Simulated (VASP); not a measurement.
# BaZr2O3 (P-3m1) in VASP: density of states with PBE

Aim: the density of states of BaZr2O3 with PBE.

All numbers are computed with VASP 6.6.1; they aren't measurements. Logs are shortened: lines on timing, memory, paths and dates and some standing lists are left out, and cuts for length are marked.

**1. Starting point**

The structure is trigonal, space group P-3m1 (No. 164). Conventional cell: a = 3.391 Å, b = 3.391 Å, c = 8.782 Å, α = 90.00°, β = 90.00°, γ = 120.00°. Ba (site symmetry -3m) has 6 O at 2.81 Å as nearest neighbours. Around Zr (site symmetry 3m) lie 6 O at 2.27 to 2.31 Å. O (site symmetry -3m) has 6 Zr at 2.31 Å as nearest neighbours. Around O (site symmetry 3m) lie 3 Zr at 2.27 Å.

The cell was built by a generator and needn't be a form met in nature.

**2. Density of states, PBE**

Input file POSCAR:

```
BaZr2O3                                 
1.0
    3.3913537478      0.0000000000      0.0000000000
   -1.6956768739      2.9369984978      0.0000000000
    0.0000000000      0.0000000000      8.7815281331
  Ba              Zr              O             
     1     2     3
Direct
     0.0000000000000000    0.0000000000000000    0.0000000000000000
     0.3333333300000021    0.6666666699999979    0.3609193634567274
     0.6666666699999979    0.3333333300000021    0.6390806365432726
     0.0000000000000000    0.0000000000000000    0.5000000000000000
     0.6666666699999979    0.3333333300000021    0.2293362601643364
     0.3333333300000021    0.6666666699999979    0.7706637398356636
```

Input file INCAR.step1:

```
SYSTEM = BaZr2O3
  PREC = Accurate
  ENCUT = 520
  EDIFF = 1E-7
  ISMEAR = 0
  SIGMA = 0.1
  LREAL = .FALSE.
  LASPH = .TRUE.
  NELM = 60
  ALGO = Normal
  ISIF = 2
  LWAVE = .FALSE.
  LCHARG = .TRUE.
  LMAXMIX = 4
  GGA = PE
  NBANDS = 35
  KPAR = 4
```

Input file KPOINTS.step1:

```
regular mesh
0
G
  10 10 4
  0 0 0
```

Input file INCAR.step2:

```
SYSTEM = BaZr2O3
  PREC = Accurate
  ENCUT = 520
  EDIFF = 1E-7
  ISMEAR = -5
  SIGMA = 0.1
  LREAL = .FALSE.
  LASPH = .TRUE.
  NELM = 60
  ALGO = Normal
  ISIF = 2
  LWAVE = .FALSE.
  LCHARG = .FALSE.
  LMAXMIX = 4
  GGA = PE
  LORBIT = 11
  NBANDS = 35
  KPAR = 4
  NEDOS = 2001
  ICHARG = 11
```

Input file KPOINTS.step2:

```
regular mesh
0
G
  15 15 6
  0 0 0
```

Potentials or basis: VASP PAW PBE potentials, release 64 (Ba_sv, Zr_sv, O).

Launch:

```bash
$ cat potpaw_PBE.64/Ba_sv/POTCAR potpaw_PBE.64/Zr_sv/POTCAR potpaw_PBE.64/O/POTCAR > POTCAR
$ cp INCAR.step1 INCAR
$ cp KPOINTS.step1 KPOINTS
$ mpirun -np 4 vasp_std > vasp.out
$ cp INCAR.step2 INCAR
$ cp KPOINTS.step2 KPOINTS
$ mpirun -np 4 vasp_std > vasp.out
```

OUTCAR:

```text
SYSTEM = BaZr2O3
   PREC = Accurate
   ENCUT = 520
   EDIFF = 1E-7
   ISMEAR = -5
   LREAL = .FALSE.
   LASPH = .TRUE.
   NELM = 60
   ISIF = 2
   GGA = PE
   LORBIT = 11
   ICHARG = 11

 ion  position               nearest neighbor table
   1  0.000  0.000  0.000-   5 2.81   6 2.81   6 2.81   5 2.81   5 2.81   6 2.81   2 3.73   3 3.73
                             2 3.73   3 3.73   2 3.73   3 3.73
   2  0.333  0.667  0.361-   5 2.27   5 2.27   5 2.27   4 2.31   4 2.31   4 2.31   3 3.13   3 3.13
                             3 3.13   1 3.73   1 3.73   1 3.73
   3  0.667  0.333  0.639-   6 2.27   6 2.27   6 2.27   4 2.31   4 2.31   4 2.31   2 3.13   2 3.13
                             2 3.13   1 3.73   1 3.73   1 3.73
   4  0.000  0.000  0.500-   2 2.31   3 2.31   2 2.31   3 2.31   3 2.31   2 2.31
   5  0.667  0.333  0.229-   2 2.27   2 2.27   2 2.27   1 2.81   1 2.81   1 2.81
   6  0.333  0.667  0.771-   3 2.27   3 2.27   3 2.27   1 2.81   1 2.81   1 2.81

  LATTYP: Found a hexagonal cell.
 ALAT       =     3.3913537478
 C/A-ratio  =     2.5893872436

  Lattice vectors:

 A1 = (   3.3913537478,   0.0000000000,   0.0000000000)
 A2 = (  -1.6956768739,   2.9369984978,   0.0000000000)
 A3 = (   0.0000000000,   0.0000000000,   8.7815281331)

Analysis of symmetry for initial positions (statically):
=====================================================================
 Subroutine PRICEL returns:
 Original cell was already a primitive cell.

 Routine SETGRP: Setting up the symmetry group for a
 hexagonal supercell.

 Subroutine GETGRP returns: Found 12 space group operations
 (whereof 12 operations were pure point group operations)
 out of a pool of 24 trial point group operations.

The static configuration has the point symmetry D_3d.

Analysis of symmetry for dynamics (positions and initial velocities):
=====================================================================
 Subroutine PRICEL returns:
 Original cell was already a primitive cell.

 Routine SETGRP: Setting up the symmetry group for a
 hexagonal supercell.

 Subroutine GETGRP returns: Found 12 space group operations
 (whereof 12 operations were pure point group operations)
 out of a pool of 24 trial point group operations.

The dynamic configuration has the point symmetry D_3d.

 Subroutine INISYM returns: Found 12 space group operations
 (whereof 12 operations are pure point group operations),
 and found     1 'primitive' translations

----------------------------------------------------------------------------------------

                                     Primitive cell

  volume of cell :      87.4675

  direct lattice vectors                    reciprocal lattice vectors
     3.391353748  0.000000000  0.000000000     0.294867500  0.170241830  0.000000000
    -1.695676874  2.936998498  0.000000000     0.000000000  0.340483661  0.000000000
     0.000000000  0.000000000  8.781528133     0.000000000  0.000000000  0.113875397

  length of vectors
     3.391353748  3.391353747  8.781528133     0.340483661  0.340483661  0.113875397

  position of ions in fractional coordinates (direct lattice)
     0.000000000  0.000000000  0.000000000
     0.333333330  0.666666670  0.360919363
     0.666666670  0.333333330  0.639080637
     0.000000000  0.000000000  0.500000000
     0.666666670  0.333333330  0.229336260
     0.333333330  0.666666670  0.770663740

  ion indices of the primitive-cell ions
   primitive index   ion index
                 1           1
                 2           2
                 3           3
                 4           4
                 5           5
                 6           6

----------------------------------------------------------------------------------------

 KPOINTS: regular mesh

Automatic generation of k-mesh.
 Grid dimensions read from file:
 generate k-points for:   15   15    6

 Generating k-lattice:

  Cartesian coordinates                     Fractional coordinates (reciprocal lattice)
     0.019657833  0.011349455  0.000000000     0.066666667  0.000000000  0.000000000
     0.000000000  0.022698911  0.000000000     0.000000000  0.066666667  0.000000000
     0.000000000  0.000000000  0.018979233     0.000000000  0.000000000  0.166666667

  Length of vectors
     0.022698911  0.022698911  0.018979233

  Shift w.r.t. Gamma in fractional coordinates (k-lattice)
     0.000000000  0.000000000  0.000000000

 TETIRR: Found   1946 inequivalent tetrahedra from     8100

 Subroutine IBZKPT returns following result:
 ===========================================

 Found    146 irreducible k-points:

 Following reciprocal coordinates:
            Coordinates               Weight
  0.000000  0.000000  0.000000      1.000000
  0.066667  0.000000  0.000000      6.000000
  0.133333  0.000000  0.000000      6.000000
  0.200000 -0.000000  0.000000      6.000000
  0.266667  0.000000  0.000000      6.000000
  0.333333  0.000000  0.000000      6.000000
[... 16 lines left out ...]
  0.333333  0.200000  0.000000     12.000000
  0.400000  0.200000  0.000000      6.000000
 [... further k-points ...]
   k-points           NKPTS =    146   k-points in BZ     NKDIM =    146   number of bands    NBANDS=     35
   number of dos      NEDOS =   2001   number of ions     NIONS =      6
   total plane-waves  NPLWV =  54880
   dimension x,y,z NGX =    28 NGY =   28 NGZ =   70
   dimension x,y,z NGXF=    56 NGYF=   56 NGZF=  140
   ions per type =               1   2   3
   NGX,Y,Z   is equivalent  to a cutoff of  13.73, 13.73, 13.25 a.u.
   NGXF,Y,Z  is equivalent  to a cutoff of  27.45, 27.45, 26.50 a.u.
 SYSTEM =  BaZr2O3
   PREC   = accura    normal or accurate (medium, high low for compatibility)
   ISTART =      0    job   : 0-new  1-cont  2-samecut
   ICHARG =     11    charge: 1-file 2-atom 10-const
   ISPIN  =      1    spin polarized calculation?
   LNONCOLLINEAR =      F non collinear calculations
   LSORBIT =      F    spin-orbit coupling
   LASPH  =      T    aspherical Exc in radial PAW
   ENCUT  =  520.0 eV  38.22 Ry    6.18 a.u.   6.31  6.31 16.33*2*pi/ulx,y,z
   NELM   =     60;   NELMIN=  2; NELMDL=  0     # of ELM steps
   EDIFF  = 0.1E-06   stopping-criterion for ELM
   LREAL  =      F    real-space projection
   EDIFFG = 0.1E-05   stopping-criterion for IOM
   NSW    =      0    number of steps for IOM
   IBRION =     -1    ionic relax: 0-MD 1-quasi-New 2-CG
   NFREE  =      0    steps in history (QN), initial steepest desc. (CG)
   ISIF   =      2    stress and relaxation
   ISYM   =      2    0-nonsym 1-usesym 2-fastsym
   POTIM  = 0.5000    time-step for ionic-motion
   TEBEG  =    0.0;   TEEND  =   0.0 temperature during run
   PSTRESS=    0.0 pullay stress
   NELECT =      52.0000    total number of electrons
   NUPDOWN=      -1.0000    fix difference up-down
   EMIN   =  10.00;   EMAX   =-10.00  energy-range for DOS
   EFERMI =   0.00;   METHOD = LEGACY
   ISMEAR =    -5;   SIGMA  =   0.10  broadening in eV -4-tet -1-fermi 0-gaus
   EFERMI_NEDOS =   21; number of points for ismear=-14 and -15
   IALGO  =     38    algorithm
   IMIX   =      4    mixing-type and parameters
     AMIX     =   0.40;   BMIX     =  1.00
     AMIX_MAG =   1.60;   BMIX_MAG =  1.00
  volume/ion in A,a.u.               =      14.58        98.38
  Fermi-wavevector in a.u.,A,eV,Ry     =   1.376555  2.601312 25.781738  1.894904
  Thomas-Fermi vector in A             =   2.501789
   LORBIT       =     11    0 simple, 1 ext, 2 COOP (PROOUT), +10 PAW based schemes
   GGA     = PE    functional components
   LHFCALC =     F    Hartree Fock is set to
   AEXX    =    0.0000 exact exchange contribution
   IVDW    =     0    specifies the selected vdW correction
   LEPSILON=     F    determine dielectric tensor
   LRPA    =     F    only Hartree local field effects (RPA)
 non-spin polarized calculation
 Fermi weights with tetrahedron method with Bloechl corrections
  energy-cutoff  :      520.00
  volume of cell :       87.47
 maximum number of plane-waves:      2385
 NGX is ok and might be reduce to    28

 number of electron      51.9999998 magnetization

 Free energy of the ion-electron system (eV)
  ---------------------------------------------------
  ext. energy  EPLUGINS =         0.00000000
  ---------------------------------------------------
  free energy    TOTEN  =       -47.93983926 eV

  energy without entropy =      -47.93983926  energy(sigma->0) =      -47.93983926

 E-fermi :   9.1539     XC(G=0): -11.4586

 val. band max:        9.2160756720   @ k =   0.2000  -0.0000   0.3333
 cond. band min:       9.0702995524   @ k =   0.2000   0.0667   0.1667
 fundamental gap:     -0.1457761196
 Fermi energy:         9.1538605558

 k-point     1 :       0.0000    0.0000    0.0000
  band No.  band energies     occupation
      1     -40.9272      2.00000
      2     -40.8235      2.00000
      3     -19.8586      2.00000
      4     -19.4222      2.00000
      5     -18.8023      2.00000
      6     -18.8023      2.00000
[... 27 lines left out ...]
     34      11.5681      0.00000
     35      12.3316      0.00000

 k-point     2 :       0.0667    0.0000    0.0000
  band No.  band energies     occupation
      1     -40.9237      2.00000
      2     -40.8221      2.00000
      3     -19.8330      2.00000
      4     -19.4127      2.00000
      5     -18.8637      2.00000
      6     -18.8118      2.00000
[... 27 lines left out ...]
     34      11.6856      0.00000
     35      12.2858      0.00000
[... 796 lines left out ...]
     34      12.7763      0.00000
     35      13.3265      0.00000

 k-point    24 :       0.4000    0.2000    0.0000
  band No.  band energies     occupation
      1     -40.8239      2.00000
      2     -40.8034      2.00000
      3     -19.5725      2.00000
      4     -19.3350      2.00000
      5     -19.1868      2.00000
      6     -19.1046      2.00000
[... 27 lines left out ...]
     34      12.9155      0.00000
     35      13.4437      0.00000

 [... further k-points ...]

------------------------ aborting loop because EDIFF is reached ----------------------------------------

  FORCE on cell =-STRESS in cart. coord.  units (eV):
  Direction    XX          YY          ZZ          XY          YZ          ZX
  --------------------------------------------------------------------------------------
  -------------------------------------------------------------------------------------
  Total        0.1715782      0.1715782     -0.0400608      0.0000000      0.0000000     -0.0000000
  in kB        3.1428658      3.1428658     -0.7338085      0.0000000      0.0000000     -0.0000000
  external PRESSURE =       1.8506410 kB  Pullay stress =       0.0000000 kB

 VOLUME and BASIS-vectors are now :
 -----------------------------------------------------------------------------
  energy-cutoff  :      520.00
  volume of cell :       87.47
      direct lattice vectors                 reciprocal lattice vectors
     3.391353748  0.000000000  0.000000000     0.294867500  0.170241830  0.000000000
    -1.695676874  2.936998498  0.000000000     0.000000000  0.340483661  0.000000000
     0.000000000  0.000000000  8.781528133     0.000000000  0.000000000  0.113875397

 POSITION                                       TOTAL-FORCE (eV/Angst)
 -----------------------------------------------------------------------------------
      0.00000      0.00000      0.00000         0.000000      0.000000      0.000000
     -0.00000      1.95800      3.16942        -0.000000      0.000000      0.070270
      1.69568      0.97900      5.61210         0.000000      0.000000     -0.070270
      0.00000      0.00000      4.39076         0.000000      0.000000      0.000000
      1.69568      0.97900      2.01392        -0.000000      0.000000      0.020610
     -0.00000      1.95800      6.76761         0.000000      0.000000     -0.020610
 -----------------------------------------------------------------------------------
    total drift:                                0.000000      0.000000     -0.000000

  FREE ENERGIE OF THE ION-ELECTRON SYSTEM (eV)
  ---------------------------------------------------
  free  energy   TOTEN  =       -47.9398392561 eV

  energy  without entropy=      -47.9398392561  energy(sigma->0) =      -47.93983926

 total charge

# of ion       s       p       d       tot
------------------------------------------
    1        2.012   5.557   0.641   8.210
    2        2.137   5.986   1.677   9.800
    3        2.137   5.986   1.677   9.800
    4        1.554   3.464   0.000   5.018
    5        1.555   3.440   0.000   4.994
    6        1.555   3.440   0.000   4.994
--------------------------------------------------
tot         10.949  27.873   3.995  42.817
```

Run time: 2.3 min. Hardware: 4 MPI ranks of Intel Xeon Platinum 8488C (Sapphire Rapids), shared host; peak memory 0.5 GiB.

What came out:

| Item | Value |
| --- | --- |
| Valence electrons inside the program's atomic spheres | Ba 8.21; Zr 9.80; O 5.02, 4.99 |

States per cell in windows of 1 eV (zero at the Fermi level; states under -8 eV left out):
| from (eV) | total | Zr2_d | Zr3_d | O5_p | O6_p | O4_p | Ba1_d |
| --- | --- | --- | --- | --- | --- | --- | --- |
| -8.0 | 5.60 | 0.33 | 0.33 | 0.15 | 0.15 | 2.63 | 0.01 |
| -7.0 | 2.14 | 0.10 | 0.10 | 0.47 | 0.47 | 0.13 | 0.05 |
| -6.0 | 8.99 | 0.31 | 0.31 | 2.39 | 2.39 | 0.37 | 0.13 |
| -5.0 | 1.08 | 0.01 | 0.01 | 0.28 | 0.28 | 0.14 | 0.01 |
| -4.0 | 0.00 | 0.00 | 0.00 | 0.00 | 0.00 | 0.00 | 0.00 |
| -3.0 | 0.22 | 0.04 | 0.04 | 0.01 | 0.01 | 0.00 | 0.03 |
| -2.0 | 1.29 | 0.30 | 0.30 | 0.05 | 0.05 | 0.03 | 0.09 |
| -1.0 | 2.49 | 0.55 | 0.55 | 0.07 | 0.07 | 0.07 | 0.30 |
| 0.0 | 2.67 | 0.57 | 0.57 | 0.07 | 0.07 | 0.14 | 0.38 |
| 1.0 | 4.28 | 1.11 | 1.11 | 0.11 | 0.11 | 0.19 | 0.33 |
| 2.0 | 6.48 | 1.66 | 1.66 | 0.16 | 0.16 | 0.08 | 0.72 |
| 3.0 | 3.66 | 0.98 | 0.98 | 0.09 | 0.09 | 0.04 | 0.49 |
| 4.0 | 0.96 | 0.22 | 0.22 | 0.03 | 0.03 | 0.03 | 0.16 |
| 5.0 | 0.00 | 0.00 | 0.00 | 0.00 | 0.00 | 0.00 | 0.00 |
| 6.0 | 0.00 | 0.00 | 0.00 | 0.00 | 0.00 | 0.00 | 0.00 |

Caveat: tetrahedron occupations give inexact forces and stress in metals. Spin-orbit coupling is left out, which matters for the levels of Ba.
